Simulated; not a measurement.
# K₂AgSb, single run

Launch command:

```bash
dft run input.yaml --threads 1 --pin off --max-ram 2560MiB --backend cpu --events-out ev --progress --plain --runs-dir out
```

The input file (plane waves):

```yaml
crystal:
  lattice:
    - [5.16427, 4.081938, 0.0]
    - [5.16427, -4.081938, 0.0]
    - [0.0, 0.0, -6.20537]
  atoms:
    - { symbol: K, position: [0.6873, 0.9699, 0.753] }
    - { symbol: K, position: [0.3127, 0.0301, 0.253] }
    - { symbol: K, position: [0.9699, 0.6873, 0.247] }
    - { symbol: K, position: [0.0301, 0.3127, 0.747] }
    - { symbol: Ag, position: [0.4982, 0.4982, 0.0] }
    - { symbol: Ag, position: [0.5018, 0.5018, 0.5] }
    - { symbol: Sb, position: [0.2419, 0.7581, 0.75] }
    - { symbol: Sb, position: [0.7581, 0.2419, 0.25] }
  symmetry: { tolerance: 0.0003 }
kpoints:
  mp_grid: { grid: [3, 3, 3], shift: [0, 0, 0] }
magnetization:
  spin_polarized: false
scf:
  occupations: { method: fermi_dirac }
hamiltonian:
  pseudopotentials: { kind: paw }
  xc: r2scan
  hubbard: { sites: [{ species: Ag, l: d, u_eff: 8.0 }], double_counting: amf }
basis:
  ecutwfc: 500
output:
  forces: true
  stress: true
  eigenvalues: true
  write_density: true
  write_potential: true
  elf: true
  volumetric_format: npy
```

Origin of the cell: a known structure type with other elements, at an estimated volume, so it need not be a known compound.

The smearing width isn't typed, so it takes its default of 0.1 eV.

Output (shortened):

```
K: projections on atomic orbitals take those of the free atom [Ne] 3s2 3p6 4s1, of charge +0.00 (hamiltonian.pseudopotentials.projection_atoms); the dataset's partial waves leave at most 2.3e […]
Ag: projections on atomic orbitals take those of the free atom [Ar 3d10] 4s2 4p6 4d10 5s1, of charge +0.00 (hamiltonian.pseudopotentials.projection_atoms); the dataset's partial waves leave a […]
Sb: projections on atomic orbitals take those of the free atom [Kr] 4d10 5s2 5p3, of charge +0.00 (hamiltonian.pseudopotentials.projection_atoms); the dataset's partial waves leave at most 3. […]
Pseudopotentials: kind: paw
Pseudopotential: K, paw, valence charge 9, recommended cutoff 500 eV (meta_gga), K.paw
Pseudopotential: Ag, paw, valence charge 19, recommended cutoff 500 eV (meta_gga), Ag.paw
Pseudopotential: Sb, paw, valence charge 15, recommended cutoff 500 eV (meta_gga), Sb.paw
Functional definition: r2SCAN
  exchange = r2scan_x(k0 = k0, k1 = k1, a1 = a1)
  correlation = r2scan_c
Crystal: 8 atoms, lattice volume = 261.621 Å³
[… 14 lines left out …]
Initial density: superposition of atomic densities (chi_scale 0.1, normalization cell, long waves of neutral atoms under a Hubbard term (reshape's long-wave potential 0.02 eV rms, cloud 3.48 Å wide))
Functional: x = r2scan, c = r2scan; τ floored in thin density (d = 2e-4 eV/Å³)
SCF iter   1: F=—  HF=-34386.054623 eV  Δρ=8.13e-2  dr2=3.41e1  dr2_τ=6.03e-1
SCF iter   2: F=—  HF=-34380.886484 eV  Δρ=2.58e-2  dr2=3.62e0  dr2_τ=3.01e-1
SCF iter   3: F=—  HF=-34380.075897 eV  Δρ=1.15e-2  dr2=6.50e-1  dr2_τ=2.80e-2  defer=12
SCF iter   4: F=—  HF=-34380.001245 eV  Δρ=3.20e-3  dr2=3.53e-2  dr2_τ=1.76e-3  defer=12
SCF iter   5: F=—  HF=-34380.005686 eV  Δρ=7.88e-4  dr2=3.68e-3  dr2_τ=1.64e-4  defer=12
SCF iter   6: F=—  HF=-34380.006370 eV  Δρ=2.43e-4  dr2=2.34e-4  dr2_τ=9.32e-6  defer=12
SCF iter   7: F=—  HF=-34380.006434 eV  Δρ=7.37e-5  dr2=1.44e-5  dr2_τ=8.51e-7  defer=12
SCF iter   8: F=—  HF=-34380.006605 eV  Δρ=1.98e-5  dr2=1.10e-6  dr2_τ=9.10e-8  defer=12
SCF iter   9: F=—  HF=-34380.006605 eV  Δρ=5.05e-6  dr2=1.03e-7  dr2_τ=3.90e-9
SCF iter  10: F=-34380.006605 eV  HF=-34380.006605 eV  Δρ=1.16e-6  dr2=4.34e-9  dr2_τ=5.55e-10
SCF 1 converged in 10 iterations: F = -34380.006605 eV  dr2 = 4.34e-9
SCF converged after 10 iterations
Free energy (F): -34380.006605 eV
Harris-Foulkes:  -34380.006605 eV  (|F-HF|=3.06e-10)
Internal energy: -34380.006289 eV  (E = F + TS)
E sigma→0 (E₀):  -34380.006447 eV
Entropy (-TS):   -0.000316 eV (-0.040 meV/atom)
Fermi energy:    6.961667 eV
--- Per-component energies (eV) ---
  E_band       = -1705.840040
  E_kinetic    = 2489.258360
  E_local      = -14350.590807  (includes V_loc(G=0)·N_el)
  E_nonlocal   = 940.884185
  E_hartree    = 6286.066841
  E_xc         = -1148.060166
  E_vxc        = -1478.770691  (∫ρ·V_xc dr)
  E_hubbard    = -0.027185  (on-site DFT+U / exact-exchange correction)
  E_vhub       = -0.054370  (the Hubbard potential's part of the band-sum identity)
  E_paw        = -20203.774157  (= ΣΔE_a)
  E_vpaw       = -1975.906726  (= ΣTr[D̂ρ^β])
  E_aug_tail   = 0.000113  (compensation charges beyond the density's cutoff)
  E_vtau       = 97.206339  (kinetic-family band-sum trace: ∫τ·v_τ [+ j·A + Jᵃ·Aᵃ] dr)
  E_ewald      = -8392.972184
  E_core_change = -0.791288  (= ΣΔE_core)
  E_smearing   = -0.000316  (= −TS)
  Σ components = -34380.006605   (vs F -34380.006605, Δ=0.00e0)
DFT+U double counting: amf (around mean field; hamiltonian.hubbard.double_counting)
--- Forces (eV/Å), atoms counted from 1 ---
  atom   1  K      0.005789    -0.048649     0.025315
  atom   2  K     -0.005789     0.048649     0.025315
  atom   3  K      0.005789     0.048649    -0.025315
  atom   4  K     -0.005789    -0.048649    -0.025315
  atom   5  Ag     0.017845     0.000000     0.000000
  atom   6  Ag    -0.017845     0.000000     0.000000
  atom   7  Sb     0.000000    -0.780623     0.000000
  atom   8  Sb     0.000000     0.780623     0.000000
  max |Σ_I F_I| component: 6.94e-18 eV/Å
--- Stress (GPa, compression-positive) ---
        0.804820       0.000000       0.000000
        0.000000       2.744983       0.000000
        0.000000       0.000000       1.844251
  P = ⅓ Tr σ = 1.7980 GPa (17.980 kbar)
Occupation matrices written to <dir>
```

Caveats: no spin-orbit coupling, though heavy elements are present.

The run took 43 s on 1 thread of Arm Neoverse V2, with other jobs on the host, peak memory 1 GiB, from the program's own first density.
